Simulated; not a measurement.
Input

```yaml
crystal:
  lattice:
    - [0.0, 2.985695185, 2.985695185]
    - [2.985695185, 0.0, 2.985695185]
    - [2.985695185, 2.985695185, 0.0]
  atoms:
    - { symbol: Ge, position: [0.5, 0.5, 0.5] }
    - { symbol: Ge, position: [0.75, 0.75, 0.75] }
hamiltonian:
  xc: blyp
  pseudopotentials:
    kind: paw
    paw:
      Ge: "pseudopotentials/Ge.paw"
basis:
  ecutwfc: 420
  fft_grid_basis: typed
kpoints:
  mp_grid: { grid: [9, 9, 9], shift: [0, 0, 0] }
magnetization:
  spin_polarized: false
scf:
  occupations: { method: fermi_dirac, width: 0.05 }
output:
  stress: true
```

Terminal output

```
Engine: dft, x86_64-unknown-linux-gnu
Pseudopotentials: kind: paw
Pseudopotential: Ge, paw, valence charge 14, recommended cutoff 420 eV (normal) 
Functional definition: BLYP
  parameter beta = 0.0042
  parameter a = 0.04918
  parameter b = 0.132
  parameter c = 0.2533
  parameter d = 0.349
  exchange = b88_x(beta = beta)
  correlation = lyp_c(a = a, b = b, c = c, d = d)
Crystal: 2 atoms, lattice volume = 53.231 Å³
Basis set: ecut = 420 eV, 1037 PW (Γ), exchange–correlation on 60×60×60 points (8 copies of the dense FFT grid, shifted against one another)
Bands: 18, of which v1, the nominal top of the filled ones, is band 14 counted from 1 (13 counted from 0)
Symmetry: 48 space group operations
Space group: Fd-3m (ITA 227), of the structure as read, at distance tolerance 3.8e-5 Å
k-points: 35 of 729
Non-local potential: Ge, projectors of the file, l = 0: 2, l = 1: 2, l = 2: 3, l = 3: 1
PAW form: soft (Blöchl's): semilocal exchange-correlation on the pseudo side does not see the compensation charge
PAW frozen core: Ge, regenerated for the run's functional, and the local potential with it (the file was generated under x = pbe(κ = 0.804, μ = 0.2195149727645171), c = pbe(β = 0.06672455060314922))
PAW one-centre angular grid: Ge, 590 points (default); XC on 64 Gauss nodes
Initial density: superposition of atomic densities (neutral atoms: chi_scale 0, normalization atom), corrected by the library's trained network
Initial wavefunctions: pseudopotential atomic-orbital guess
Functional: x = b88, c = lyp
SCF iter   1: F=—  HF=-8610.432111 eV  |F-HF|=—  |Δ(HF+E_count)|=         —  Δρ=5.52e-3  dr2=1.00e-2  ethr=1.77e-3  ⟨swp⟩=5.9  Hψ=2992  notcnv=0
SCF iter   2: F=—  HF=-8610.428365 eV  |F-HF|=—  |Δ(HF+E_count)|=   3.75e-3  Δρ=2.65e-3  dr2=1.65e-3  ethr=3.58e-5  ⟨swp⟩=1.1  Hψ=916  notcnv=0
SCF iter   3: F=—  HF=-8610.428101 eV  |F-HF|=—  |Δ(HF+E_count)|=   2.64e-4  Δρ=2.49e-4  dr2=2.67e-5  ethr=5.90e-6  ⟨swp⟩=3.0  Hψ=1143  notcnv=0
SCF iter   4: F=—  HF=-8610.428084 eV  |F-HF|=—  |Δ(HF+E_count)|=   1.74e-5  Δρ=1.49e-4  dr2=5.74e-6  ethr=9.53e-8  ⟨swp⟩=2.0  Hψ=1120  notcnv=0
SCF iter   5: F=—  HF=-8610.428082 eV  |F-HF|=—  |Δ(HF+E_count)|=   1.88e-6  Δρ=6.93e-5  dr2=1.08e-6  ethr=2.05e-8  ⟨swp⟩=2.1  Hψ=1032  notcnv=0
SCF iter   6: F=-8610.428081 eV  HF=-8610.428081 eV  |F-HF|=8.87e-8  |Δ(HF+E_count)|=   5.04e-7  Δρ=1.81e-5  dr2=6.44e-8  ethr=3.57e-10  ⟨swp⟩=2.9  Hψ=2432  notcnv=0
SCF 1 converged in 6 iterations: F = -8610.428081 eV  dr2 = 6.44e-8
SCF converged after 6 iterations
Free energy (F): -8610.428081 eV
Harris-Foulkes:  -8610.428081 eV  (|F-HF|=8.87e-8)
Internal energy: -8610.425114 eV  (E = F + TS)
E sigma→0 (E₀):  -8610.426598 eV
Entropy (-TS):   -0.002967 eV (-1.483 meV/atom)
Fermi energy:    6.822422 eV
--- Per-component energies (eV) ---
  E_band       = -337.697761
  E_kinetic    = 220.770784
  E_local      = -5165.614918  (includes V_loc(G=0)·N_el)
  E_nonlocal   = 825.889564
  E_hartree    = 2262.945432
  E_xc         = -147.754151
  E_vxc        = -123.898961  (∫ρ·V_xc dr)
  E_paw        = -4060.856041  (= ΣΔE_a)
  E_vpaw       = -620.756295  (= ΣTr[D̂ρ^β])
  E_aug_tail   = 0.000447  (compensation charges beyond the density's cutoff)
  E_ewald      = -2546.027566
  E_core_change = 0.221336  (= ΣΔE_core)
  E_smearing   = -0.002967  (= −TS)
  E_closure    = -0.000000  (closes the sum)
  Σ components = -8610.428081   (vs F -8610.428081, Δ=0.00e0)
--- Stress (GPa, compression-positive) ---
       -1.793876      -0.000000      -0.000000
       -0.000000      -1.793876       0.000000
        0.000000      -0.000000      -1.793876
  P = ⅓ Tr σ = -1.7939 GPa (-17.939 kbar)
```

Timing: a run of the BLYP equation of state behind this (2 atoms in its input) took 0.51 s of wall time on 4 threads (processor not recorded). The program was a development build.
